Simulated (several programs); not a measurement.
**What each method gives for WSeTe (Janus 1T monolayer)**

WSeTe (Janus 1T monolayer), relaxed with r2SCAN in the unnamed code, was computed with several methods. The sheet's in-plane cell has a = 3.412 Å, b = 3.412 Å (γ = 120.0°), and its outermost atoms lie 3.52 Å apart along the normal. Around W lie 3 Se at 2.54 Å and 3 Te at 2.75 Å; around Se lie 3 W at 2.54 Å; around Te lie 3 W at 2.75 Å. Note: simulated data, non-magnetic, for a generated structure that need not be the stable one.

```yaml
crystal:
  lattice:
    - [3.41236, 0.00000, 0.00000]
    - [-1.70618, 2.95519, 0.00000]
    - [0.00000, 0.00000, 30.93641]
  atoms:
    - { symbol: W, position: [0.00000, 0.00000, 0.29431] }
    - { symbol: Se, position: [0.33333, 0.66667, 0.34614] }
    - { symbol: Te, position: [0.66667, 0.33333, 0.23231] }
```
Periodic in the plane only; c spans the vacuum.

Gaps and times are for a single point on this cell. Times are rough, from shared hosts (AMD EPYC 7R13 Processor; Arm Neoverse V2; NVIDIA H100 80GB HBM3), and each method has its own mesh and cell size. PM6 (MOPAC), PM7 (MOPAC), GFN1-xTB (tblite), GFN2-xTB (tblite) treat a cluster of cells at its zone centre, which samples few k points: where these miss a band edge, the gap comes out too large for that reason alone. Gaps from k meshes are read at a limited set of points (mesh, symmetry points, PBE's band edges), so each method's own least gap may be somewhat smaller. xTB and the PM methods were fitted mostly to molecules, and can miss a solid's gap by electronvolts. Minimal bases can be far off for gaps. Times of the plane-wave ladder aren't listed, since it ran on unlike processors and cards. d marks a direct gap, i an indirect one (no mark: not told apart), a dash a value that wasn't computed or didn't pass its checks.

```tsv
method	kind	gap (eV)	atoms computed	processor time
GFN1-xTB (tblite)	tight binding	0.36	cluster	–
GFN2-xTB (tblite)	tight binding	0	cluster	–
light PBE (260 eV and a coarse mesh)	light plane-wave	0.01	3	4.7 s
PBE+SOC	semilocal	overlap 0.08	3	–
PBE/single zeta (GPAW)	small basis	overlap 0.06	3	–
LDA	semilocal	0.01	3	–
PBE	semilocal	0.01	3	–
PM7 (MOPAC)	semi-empirical	4.71	cluster	–
PM6 (MOPAC)	semi-empirical	3.13	cluster	–
PBE0	hybrid	0.68 i	3	–
HSE06	hybrid	0.01	3	–
r2SCAN	semilocal	0	3	–
```

With PBE and r2SCAN the bands overlap or touch, or nearly. Semilocal functionals can close a real gap, so this doesn't show a metal; small gaps of other methods may in turn close between the points read or with spin-orbit coupling, and the solid may be a semimetal.

Only the rows marked +SOC include spin-orbit coupling.
